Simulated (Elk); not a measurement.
Calculation for fcc Ag (110), 3 layers: DFT, PBE, all-electron APW+lo, Dirac cores, scalar-relativistic bands (Elk 11.2.3 with local patches).

The slab is cut from a bulk crystal relaxed on PAW files (its atoms may have been relaxed since).

Command: `OMP_NUM_THREADS=2 elk` It took 19 s on 2 threads of Intel(R) Xeon(R) 6975P-C (Granite Rapids), with other jobs on the host, peak memory 0.13 GiB.

```
tasks
  0
  41
  31
  115

xctype
  20

rgkmax
  7.0

gmaxvr
  12.0

lmaxapw
  8

lmaxo
  6

lmaxi
  3

nrmtscf
  1.5

nempty
  6

epspot
  1e-06

epsengy
  1e-05

maxscl
  120

lradstp
  4

swidth
  0.00294

tshift
  .false.

sppath
  './'

avec
  5.54330542578 0.00000000000 0.00000000000
  0.00000000000 7.83941771363 0.00000000000
  0.00000000000 0.00000000000 30.10976223411

atoms
  1
  'Ag.in'
  3
  0.000000000000 -0.000000000000 0.411210848153   0.000 0.000 0.000
  0.500000000000 0.500000000000 0.499999998972   0.000 0.000 0.000
  0.000000000000 -0.000000000000 0.588789152876   0.000 0.000 0.000

ngridk
  12 9 1

plot1d
  2 120
  0.1300000000 0.2900000000 0.0000000000
  0.1300000000 0.2900000000 1.0000000000
```

Muffin-tin radii in the species files: Ag 2.56 bohr.

INFO.OUT (atomic units):

```
┌─────────────────────────┐
│ Elk code version 11.2.3 │
└─────────────────────────┘
All units are atomic (Hartree, Bohr, etc.)
┌─────────────────────────────────────────────────┐
│ Ground-state run starting from atomic densities │
└─────────────────────────────────────────────────┘
Lattice vectors :
   5.543305426       0.000000000       0.000000000
   0.000000000       7.839417714       0.000000000
   0.000000000       0.000000000       30.10976223
Reciprocal lattice vectors :
   1.133472689       0.000000000       0.000000000
   0.000000000      0.8014862247       0.000000000
   0.000000000       0.000000000      0.2086760187
Unit cell volume      :    1308.458462
Brillouin zone volume :   0.1895743891
Muffin-tin inner radius fraction :   0.1000000000E-01
Nuclei treated as point charges
Species : 1 (Ag)
 parameters loaded from : Ag.in
 name : silver
 nuclear charge    :   -47.00000000
 electronic charge :    47.00000000
 atomic mass :    196631.6998
 muffin-tin radius :    2.560000000
 number of radial points in muffin-tin :    897
 inner part over the whole radius :   0.9946786020E-02
 number on inner part of muffin-tin    :    645
 approximate nuclear radius :   0.8648227117E-04
 number of mesh points to nuclear radius :    334
 atomic positions (lattice), magnetic fields (Cartesian) :
  1 :   0.00000000  0.00000000  0.41121085    0.00000000  0.00000000  0.00000000
  2 :   0.50000000  0.50000000  0.50000000    0.00000000  0.00000000  0.00000000
  3 :   0.00000000  0.00000000 -0.41121085    0.00000000  0.00000000  0.00000000
Total number of atoms per unit cell :    3
Total muffin-tin volume :    210.8287141
 ratio of muffin-tin to unit cell volume :   0.1611275561
Spin treatment :
 spin-unpolarised
Number of Bravais lattice symmetries :    8
Number of crystal symmetries         :    8
Crystal has inversion symmetry
Real symmetric eigensolver will be used
k-point grid :     12     9     1
k-point offset :    0.000000000       0.000000000       0.000000000
k-point set is reduced with full crystal symmetry group
Total number of k-points :       35
Muffin-tin radius times maximum |G+k| :    7.000000000
 using average radius
Maximum |G+k| for APW functions       :    2.734375000
Maximum (1/2)|G+k|²                   :    3.738403320
Maximum |G| for potential and density :    12.00000000
Constant for pseudocharge density :    8
 order of it for each species :   15
 order of it for pair densities of each species (exact exchange by exxq0 0: 15) :   10
Radial integration step length :    4
G-vector grid sizes :     24    30   120
Number of G-vectors :    38159
Maximum angular momentum used for
 APW functions            :    8
 outer part of muffin-tin :    6
 inner part of muffin-tin :    3
Total nuclear charge    :   -141.0000000
Total core charge       :    84.00000000
Total valence charge    :    57.00000000
Total excess charge     :    0.000000000
Total electronic charge :    141.0000000
Effective Wigner radius, rₛ :    1.303619173
Number of empty states         :     18
Total number of valence states :     47
Total number of core states    :     84
Third-order local-orbitals added for an l without core states : T
Total number of local-orbitals :     54
Exchange-correlation functional :     20     0     0
 Perdew-Burke-Ernzerhof, Phys. Rev. Lett. 77, 3865 (1996)
 gradient requirement :    1
 generalised gradient approximation (GGA)
Smearing type :    3
 Fermi-Dirac
Smearing width :   0.2940000000E-02
Effective electronic temperature (K) :    928.3785729
Mixing type :    3
 Broyden mixing, J. Phys. A: Math. Gen. 17, L317 (1984)
Kohn-Sham potential initialised from atomic data
┌──────────────────────────────┐
│ Self-consistent loop started │
└──────────────────────────────┘
┌─────────────────┐
│ Loop number : 1 │
└─────────────────┘
Energies :
 Fermi                       :    -0.98147400961616E-01
 sum of occupied eigenvalues :     -9593.1247807144
 electron kinetic            :      16681.501632756
 core electron kinetic       :      16101.527580486
 Coulomb                     :     -32185.789473528
 Coulomb potential           :     -25701.871523109
 nuclear-nuclear             :      2151.4029768960
 electron-nuclear            :     -42989.393503118
 Hartree                     :      8652.2010526937
 Madelung                    :     -19334.853711973
 xc potential                :     -572.75489036104
 exchange                    :     -440.22659370239
 correlation                 :     -7.5096814010724
 electron entropic           :    -0.87276206578400E-03
 total energy                :     -15952.024988637
Density of states at Fermi energy :    32.18353508
 (states/Hartree/unit cell)
Estimated indirect band gap :   0.7137098606E-03
 from k-point 29 to k-point 34
Estimated direct band gap   :   0.8598614406E-02
 at k-point 24
Charges :
 core                        :    84.00000000
 valence                     :    57.00000000
 interstitial                :    3.976417244
 muffin-tins (core leakage)
  species : 1 (Ag)
   atom 1                    :    45.66404004     ( -0.1148494263E-05)
   atom 2                    :    45.69550268     ( -0.1148483317E-05)
   atom 3                    :    45.66404004     ( -0.1148494263E-05)
 total in muffin-tins        :    137.0235828
 total calculated charge     :    140.9994984
 total charge                :    141.0000000
 error                       :   0.5015598353E-03
┌─────────────────┐
│ Loop number : 2 │
└─────────────────┘
Energies :
 Fermi                       :    -0.97826603434564E-01
 sum of occupied eigenvalues :     -9593.2224338011
 electron kinetic            :      16681.717684694
 core electron kinetic       :      16101.515259112
 Coulomb                     :     -32186.051119402
 Coulomb potential           :     -25701.709910298
 nuclear-nuclear             :      2151.4029768960
 electron-nuclear            :     -42990.079537070
 Hartree                     :      8652.6254407722
 Madelung                    :     -19335.196164253
 xc potential                :     -573.23020819735
 exchange                    :     -440.24539322858
 correlation                 :     -7.5098028045848
 electron entropic           :    -0.86956757893379E-03
 total energy                :     -15952.089500308
Density of states at Fermi energy :    32.02008462
 (states/Hartree/unit cell)
Estimated indirect band gap :   0.7775868925E-03
 from k-point 29 to k-point 34
Estimated direct band gap   :   0.8702781223E-02
 at k-point 24
Charges :
 core                        :    84.00000000
 valence                     :    57.00000000
 interstitial                :    3.968519424
 muffin-tins (core leakage)
  species : 1 (Ag)
   atom 1                    :    45.66654019     ( -0.1148495780E-05)
   atom 2                    :    45.69840020     ( -0.1148485559E-05)
   atom 3                    :    45.66654019     ( -0.1148495780E-05)
 total in muffin-tins        :    137.0314806
 total calculated charge     :    140.9994981
 total charge                :    141.0000000
 error                       :   0.5019426937E-03
RMS change in Kohn-Sham potential (target) :   0.1239954960     (  0.1000000000E-05)
Absolute change in total energy (target)   :   0.6451167052E-01 (  0.1000000000E-04)
[... loops left out ...]
┌──────────────────┐
│ Loop number : 16 │
└──────────────────┘
Energies :
 Fermi                       :    -0.55963846314619E-01
 sum of occupied eigenvalues :     -9591.0854577587
 electron kinetic            :      16689.660653043
 core electron kinetic       :      16100.807667679
 Coulomb                     :     -32193.112467568
 Coulomb potential           :     -25695.813093776
 nuclear-nuclear             :      2151.4029768960
 electron-nuclear            :     -43010.143667093
 Hartree                     :      8665.6282226291
 Madelung                    :     -19345.205920680
 xc potential                :     -584.93301702621
 exchange                    :     -440.86132681544
 correlation                 :     -7.5131891168292
 electron entropic           :    -0.62721137861472E-03
 total energy                :     -15951.826957669
Density of states at Fermi energy :    20.20542679
 (states/Hartree/unit cell)
Estimated indirect band gap :   0.3167886395E-02
 from k-point 29 to k-point 5
Estimated direct band gap   :   0.1443066433E-01
 at k-point 24
Charges :
 core                        :    84.00000000
 valence                     :    57.00000000
 interstitial                :    3.666043189
 muffin-tins (core leakage)
  species : 1 (Ag)
   atom 1                    :    45.76370351     ( -0.1148537407E-05)
   atom 2                    :    45.80654978     ( -0.1148543941E-05)
   atom 3                    :    45.76370351     ( -0.1148537407E-05)
 total in muffin-tins        :    137.3339568
 total calculated charge     :    140.9994356
 total charge                :    141.0000000
 error                       :   0.5644310662E-03
RMS change in Kohn-Sham potential (target) :   0.8610901470E-07 (  0.1000000000E-05)
Absolute change in total energy (target)   :   0.9988603779E-05 (  0.1000000000E-04)
Convergence targets achieved
┌──────────────────┐
│ Loop number : 17 │
└──────────────────┘
Energies :
 Fermi                       :    -0.55963904631600E-01
 sum of occupied eigenvalues :     -9591.0854656099
 electron kinetic            :      16689.660647280
 core electron kinetic       :      16100.807664526
 Coulomb                     :     -32193.112469085
 Coulomb potential           :     -25695.813090655
 nuclear-nuclear             :      2151.4029768960
 electron-nuclear            :     -43010.143673249
 Hartree                     :      8665.6282272683
 Madelung                    :     -19345.205923757
 xc potential                :     -584.93302223457
 exchange                    :     -440.86132689101
 correlation                 :     -7.5131891203543
 electron entropic           :    -0.62721144389424E-03
 total energy                :     -15951.826965028
Density of states at Fermi energy :    20.20542955
 (states/Hartree/unit cell)
Estimated indirect band gap :   0.3167884123E-02
 from k-point 29 to k-point 5
Estimated direct band gap   :   0.1443065995E-01
 at k-point 24
Charges :
 core                        :    84.00000000
 valence                     :    57.00000000
 interstitial                :    3.666043158
 muffin-tins (core leakage)
  species : 1 (Ag)
   atom 1                    :    45.76370350     ( -0.1148536992E-05)
   atom 2                    :    45.80654984     ( -0.1148544442E-05)
   atom 3                    :    45.76370350     ( -0.1148536992E-05)
 total in muffin-tins        :    137.3339568
 total calculated charge     :    140.9994356
 total charge                :    141.0000000
 error                       :   0.5644310916E-03
┌──────────────────────────────┐
│ Self-consistent loop stopped │
└──────────────────────────────┘
Wrote STATE.OUT
```

EVALCORE.OUT:

```
Species :    1 (Ag), atom :    1
 n =  1, l =  0, k =  1 :   -930.2855311    
 n =  2, l =  0, k =  1 :   -136.8848826    
 n =  2, l =  1, k =  1 :   -127.1992845    
 n =  2, l =  1, k =  2 :   -120.7556848    
 n =  3, l =  0, k =  1 :   -25.04202737    
 n =  3, l =  1, k =  1 :   -21.18966179    
 n =  3, l =  1, k =  2 :   -20.05236781    
 n =  3, l =  2, k =  2 :   -13.23478587    
 n =  3, l =  2, k =  3 :   -13.00573924    
Species :    1 (Ag), atom :    2
 n =  1, l =  0, k =  1 :   -930.2955757    
 n =  2, l =  0, k =  1 :   -136.8961509    
 n =  2, l =  1, k =  1 :   -127.2104285    
 n =  2, l =  1, k =  2 :   -120.7668632    
 n =  3, l =  0, k =  1 :   -25.05306528    
 n =  3, l =  1, k =  1 :   -21.20070263    
 n =  3, l =  1, k =  2 :   -20.06340164    
 n =  3, l =  2, k =  2 :   -13.24591984    
 n =  3, l =  2, k =  3 :   -13.01686945    
Species :    1 (Ag), atom :    3
 n =  1, l =  0, k =  1 :   -930.2855311    
 n =  2, l =  0, k =  1 :   -136.8848826    
 n =  2, l =  1, k =  1 :   -127.1992845    
 n =  2, l =  1, k =  2 :   -120.7556848    
 n =  3, l =  0, k =  1 :   -25.04202737    
 n =  3, l =  1, k =  1 :   -21.18966179    
 n =  3, l =  1, k =  2 :   -20.05236781    
 n =  3, l =  2, k =  2 :   -13.23478587    
 n =  3, l =  2, k =  3 :   -13.00573924
```

Next run (hole of 0.5 electron in 3d of the outer layer), as changes to the input before:

```diff
# blocks are written on one line here
-tasks: 0 | 41 | 31 | 115
+tasks: 0
+  2
+  'Ag_h1.in'
+  0.000000000000 -0.000000000000 0.411210848153   0.000 0.000 0.000
-  3
-  0.000000000000 -0.000000000000 0.411210848153   0.000 0.000 0.000
+  2
-plot1d: 2 120 | 0.1300000000 0.2900000000 0.0000000000 | 0.1300000000 0.2900000000 1.0000000000
```

Ag_h1.in (head):

```
 'Ag_h1'    : spsymb
  -47.0000    : spzn
  0.291730E-06    2.5600    45.2731    600    : rminsp, rmt, rmaxsp, nrmt
  15                                        : nstsp
   1   0   1   2.00000  T    : nsp, lsp, ksp, occsp, spcore
   2   0   1   2.00000  T
   2   1   1   2.00000  T
   2   1   2   4.00000  T
   3   0   1   2.00000  T
   3   1   1   2.00000  T
   3   1   2   4.00000  T
   3   2   2   4.00000  T
   3   2   3   5.50000  T
   4   0   1   2.00000  F
   4   1   1   2.00000  F
   4   1   2   4.00000  F
   4   2   2   4.00000  F
   4   2   3   6.00000  F
   5   0   1   1.50000  F
```

Command: `OMP_NUM_THREADS=2 elk` It took 35 s on 2 threads of Intel(R) Xeon(R) 6975P-C (Granite Rapids), with other jobs on the host, peak memory 0.13 GiB.

Last loop:

```
Loop number : 18
Energies :
 Fermi                       :    -0.47798591051787E-01
 sum of occupied eigenvalues :     -9600.6931882716
 electron kinetic            :      16683.403401533
 core electron kinetic       :      16083.721856612
 Coulomb                     :     -32180.935937213
 Coulomb potential           :     -25700.064546368
 nuclear-nuclear             :      2151.4029768960
 electron-nuclear            :     -42981.528240390
 Hartree                     :      8649.1893262805
 Madelung                    :     -19330.903664029
 xc potential                :     -584.03204343645
 exchange                    :     -440.18754135261
 correlation                 :     -7.5100488323529
 electron entropic           :    -0.86295386820465E-03
 total energy                :     -15945.230988819
Density of states at Fermi energy :    31.16335955
 (states/Hartree/unit cell)
Estimated indirect band gap :   0.1160975365E-02
 from k-point 33 to k-point 21
Estimated direct band gap   :   0.4223645113E-01
 at k-point 34
Charges :
 core                        :    83.50000000
 valence                     :    57.50000000
 interstitial                :    3.740201121
 muffin-tins (core leakage)
  species : 1 (Ag_h1)
   atom 1                    :    45.65670297     ( -0.1128686019E-05)
  species : 2 (Ag)
   atom 1                    :    45.82673444     ( -0.1148543433E-05)
   atom 2                    :    45.77636147     ( -0.1148537557E-05)
 total in muffin-tins        :    137.2597989
 total calculated charge     :    140.9994428
 total charge                :    141.0000000
 error                       :   0.5571628154E-03
Warning : the occupied levels lie far from the species files' linearisation energy :   0.3662839170
Wrote STATE.OUT
```

EVALCORE.OUT:

```
Species :    1 (Ag_h1), atom :    1
 n =  1, l =  0, k =  1 :   -930.9242405    
 n =  2, l =  0, k =  1 :   -137.5475943    
 n =  2, l =  1, k =  1 :   -127.8637709    
 n =  2, l =  1, k =  2 :   -121.4198183    
 n =  3, l =  0, k =  1 :   -25.49675986    
 n =  3, l =  1, k =  1 :   -21.65329937    
 n =  3, l =  1, k =  2 :   -20.50457918    
 n =  3, l =  2, k =  2 :   -13.72376012    
 n =  3, l =  2, k =  3 :   -13.49127380    
Species :    2 (Ag), atom :    1
 n =  1, l =  0, k =  1 :   -930.2922479    
 n =  2, l =  0, k =  1 :   -136.8931238    
 n =  2, l =  1, k =  1 :   -127.2073713    
 n =  2, l =  1, k =  2 :   -120.7638145    
 n =  3, l =  0, k =  1 :   -25.05003833    
 n =  3, l =  1, k =  1 :   -21.19767466    
 n =  3, l =  1, k =  2 :   -20.06037482    
 n =  3, l =  2, k =  2 :   -13.24290878    
 n =  3, l =  2, k =  3 :   -13.01385841    
Species :    2 (Ag), atom :    2
 n =  1, l =  0, k =  1 :   -930.2776481    
 n =  2, l =  0, k =  1 :   -136.8771491    
 n =  2, l =  1, k =  1 :   -127.1915384    
 n =  2, l =  1, k =  2 :   -120.7479427    
 n =  3, l =  0, k =  1 :   -25.03428706    
 n =  3, l =  1, k =  1 :   -21.18192131    
 n =  3, l =  1, k =  2 :   -20.04462795    
 n =  3, l =  2, k =  2 :   -13.22705399    
 n =  3, l =  2, k =  3 :   -12.99800735
```

Next run (hole of 0.5 electron in 3d of the middle layer), as changes to the input before:

```diff
# blocks are written on one line here
+  'Ag.in'
+  2
+  0.000000000000 -0.000000000000 0.411210848153   0.000 0.000 0.000
+  0.000000000000 -0.000000000000 0.588789152876   0.000 0.000 0.000
-  0.000000000000 -0.000000000000 0.411210848153   0.000 0.000 0.000
-  'Ag.in'
-  2
-  0.000000000000 -0.000000000000 0.588789152876   0.000 0.000 0.000
```

Last loop:

```
Loop number : 16
Energies :
 Fermi                       :    -0.52067908405848E-01
 sum of occupied eigenvalues :     -9601.1746042627
 electron kinetic            :      16683.416674293
 core electron kinetic       :      16083.717708463
 Coulomb                     :     -32180.937905565
 Coulomb potential           :     -25700.549438667
 nuclear-nuclear             :      2151.4029768960
 electron-nuclear            :     -42981.054655132
 Hartree                     :      8648.7137726715
 Madelung                    :     -19330.663186231
 xc potential                :     -584.04183988836
 exchange                    :     -440.19459742851
 correlation                 :     -7.5104789839001
 electron entropic           :    -0.80499575705334E-03
 total energy                :     -15945.227112680
Density of states at Fermi energy :    27.93453355
 (states/Hartree/unit cell)
Estimated indirect band gap :   0.3706861739E-02
 from k-point 21 to k-point 21
Estimated direct band gap   :   0.3706861739E-02
 at k-point 21
Charges :
 core                        :    83.50000000
 valence                     :    57.50000000
 interstitial                :    3.728948537
 muffin-tins (core leakage)
  species : 1 (Ag)
   atom 1                    :    45.78390870     ( -0.1148536921E-05)
   atom 2                    :    45.78390870     ( -0.1148536921E-05)
  species : 2 (Ag_h1)
   atom 1                    :    45.70323406     ( -0.1128686726E-05)
 total in muffin-tins        :    137.2710515
 total calculated charge     :    140.9994387
 total charge                :    141.0000000
 error                       :   0.5613448611E-03
Warning : the occupied levels lie far from the species files' linearisation energy :   0.3700668689
Wrote STATE.OUT
```

EVALCORE.OUT:

```
Species :    1 (Ag), atom :    1
 n =  1, l =  0, k =  1 :   -930.2861664    
 n =  2, l =  0, k =  1 :   -136.8858456    
 n =  2, l =  1, k =  1 :   -127.2002174    
 n =  2, l =  1, k =  2 :   -120.7566266    
 n =  3, l =  0, k =  1 :   -25.04295874    
 n =  3, l =  1, k =  1 :   -21.19059315    
 n =  3, l =  1, k =  2 :   -20.05329927    
 n =  3, l =  2, k =  2 :   -13.23573831    
 n =  3, l =  2, k =  3 :   -13.00669127    
Species :    1 (Ag), atom :    2
 n =  1, l =  0, k =  1 :   -930.2861664    
 n =  2, l =  0, k =  1 :   -136.8858456    
 n =  2, l =  1, k =  1 :   -127.2002174    
 n =  2, l =  1, k =  2 :   -120.7566266    
 n =  3, l =  0, k =  1 :   -25.04295874    
 n =  3, l =  1, k =  1 :   -21.19059315    
 n =  3, l =  1, k =  2 :   -20.05329927    
 n =  3, l =  2, k =  2 :   -13.23573831    
 n =  3, l =  2, k =  3 :   -13.00669127    
Species :    2 (Ag_h1), atom :    1
 n =  1, l =  0, k =  1 :   -930.9317647    
 n =  2, l =  0, k =  1 :   -137.5559195    
 n =  2, l =  1, k =  1 :   -127.8720024    
 n =  2, l =  1, k =  2 :   -121.4280742    
 n =  3, l =  0, k =  1 :   -25.50504026    
 n =  3, l =  1, k =  1 :   -21.66157759    
 n =  3, l =  1, k =  2 :   -20.51285610    
 n =  3, l =  2, k =  2 :   -13.73209152    
 n =  3, l =  2, k =  3 :   -13.49960402
```

The cell is 1×1, so reconstructions are forbidden, and in slabs of four or five layers the relaxations can be far larger than at a real surface. Elk's basis wasn't converged run by run.
